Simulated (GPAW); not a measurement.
CuO:

```
CELL_PARAMETERS angstrom
3.17953 0.00000 0.00000
-1.58977 2.75356 0.00000
0.00000 0.00000 4.43149
ATOMIC_POSITIONS crystal
Cu 0.00000 0.00000 0.00000
Cu 0.00000 0.00000 0.50000
O 0.33333 0.66667 0.25000
O 0.66667 0.33333 0.75000
```

Measurements of this composition are mostly on another form, of space group No. 15.

Base run:

- Program: GPAW 26.7.0
- Functional: PBEsol
- Potentials or basis: PAW data sets generated in the run's folder for this functional
- Cutoff: 800 eV
- Basis: pw
- k mesh: 7 × 7 × 5
- Occupations: fermi-dirac, width 0.05 eV
- Spin: no spin polarisation

Its results: pressure -0.9 GPa.

**Question.** The run is repeated on the same cell with these changes: hubbard terms from none to Cu d U = 6 eV. What comes out?

**Answer.** Pressure -3.6 GPa.

Caveats: with this Cu data set, volumes or pressures lay over 1.5 % or 2 GPa off other programs in two to four cells of ten; the run has no spin polarisation; U without spin polarisation on a metal has little footing (some runs).

Wall times with 4 atoms in the input: PBEsol band structure, 2.4 min; PBEsol+U band structure, 2.5 min. They ran on one thread of Arm Neoverse V1. The times give a sense of scale, and aren't a controlled comparison. The hosts were shared with other jobs.
